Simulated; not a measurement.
## C started on an O site next to O started in the widest void in cubic perovskite KTaO3, 41 atoms, charge −1

All numbers come from an electronic-structure code (PAW, plane waves, no spin–orbit coupling) at the single k point (¼, ¼, ¼) without its symmetry partners. The atoms were relaxed with PBEsol in a fixed cell; other functionals are single points on those atoms unless said otherwise. The valence top and gap of the host come from its small cell on a dense mesh, with the band extrema sought between the mesh points, lined up by the mean potential, PBEsol gap 2.13 eV, HSE06 gap 3.59 eV. The charge correction uses an assumed dielectric constant of 200.

Relaxed structure:

```
CELL_PARAMETERS angstrom
7.97088 0.00000 0.00000
0.00000 7.97088 0.00000
0.00000 0.00000 7.97088
ATOMIC_POSITIONS crystal
K 0.99449 0.00167 0.99956
K 0.98295 0.98772 0.49972
K 0.99413 0.49887 0.99963
K 0.98291 0.51189 0.49956
K 0.49605 0.00274 0.99960
K 0.50631 0.99289 0.50007
K 0.49597 0.49760 0.99953
K 0.50673 0.50827 0.49979
Ta 0.24200 0.25011 0.24493
Ta 0.24123 0.25002 0.75309
Ta 0.24519 0.75023 0.24974
Ta 0.24515 0.74984 0.74958
Ta 0.74373 0.25023 0.24670
Ta 0.74314 0.25001 0.75299
Ta 0.74515 0.75030 0.24831
Ta 0.74515 0.75010 0.75145
O 0.26120 0.25076 0.99981
O 0.24504 0.75034 0.99958
O 0.24361 0.75027 0.49968
O 0.74572 0.25020 0.00009
O 0.74919 0.25025 0.49990
O 0.74415 0.75027 0.99985
O 0.74422 0.75026 0.49980
O 0.99167 0.25061 0.22630
O 0.99067 0.25073 0.77296
O 0.99447 0.75069 0.24918
O 0.99438 0.75022 0.75041
O 0.50379 0.25037 0.23361
O 0.50373 0.25004 0.76760
O 0.49430 0.75033 0.24930
O 0.49415 0.75032 0.75014
O 0.24314 0.99943 0.25122
O 0.24237 0.99937 0.74793
O 0.24223 0.50152 0.25093
O 0.24247 0.50126 0.74777
O 0.74611 0.99770 0.25000
O 0.74598 0.99740 0.74993
O 0.74599 0.50315 0.24987
O 0.74550 0.50305 0.74971
O 0.14438 0.24943 0.50115
C 0.31220 0.25150 0.49961
```

Chemical potentials μ are those of reference phases of the elements at zero temperature by the same functional (the usual solids, diamond for C, grey Sn, and the molecules H2, N2, O2, F2, Cl2, Br2 and S8).

```csv
functional,E(defect) − E(host) − Σ nμ + q·E_VBM (eV),monopole (eV),alignment (eV),formation energy at E_F = VBM (eV),moment (μB),"wall time, shared host"
PBEsol,8.15,0.01,-0.01,8.15,1.0,68 s on NVIDIA H100 (relaxation)
HSE06,9.54,0.01,0.01,9.56,1.0,59 s on NVIDIA H100
```

**Question.** How does the monopole term follow by hand for this cubic cell?

**Answer.** q²·α·e²/(4πε₀)/(2εL) with the Madelung constant α = 2.837 and e²/4πε₀ = 14.40 eV·Å: 1 × 2.837 × 14.40 / (2 × 200 × 7.971) = 0.01 eV.

HSE06 one-electron levels near the gap (the ten most localised at most), from the host's valence top, not corrected for the charge's images:

| level (eV) | spin | filling | atoms sharing it | element of the atom with most weight |
| --- | --- | --- | --- | --- |
| -0.16 | up | 1.00 | 10.8 | O |
| -0.06 | up | 1.00 | 10.6 | O |
| -0.05 | down | 1.00 | 10.4 | O |
| -0.05 | up | 1.00 | 10.7 | O |
| -0.03 | down | 1.00 | 11.0 | O |
| 0.32 | up | 1.00 | 7.3 | O |
| 0.38 | down | 1.00 | 7.2 | O |
| 1.68 | up | 1.00 | 6.7 | C |
| 1.86 | down | 1.00 | 6.6 | C |
| 2.89 | up | 1.00 | 4.0 | C |

The charge may sit partly in a band of the host, at the cell's one k point and not at the band edge; then the formation energy is too high and the charge correction doesn't apply as it stands.

All elements are taken at their own reference at once; growth conditions shift these energies, within the limits that competing phases set.

The ideal cubic host may itself distort, and that gain is in these energies.

One k point and a cell of this size can leave errors of several tenths of an eV in such numbers.
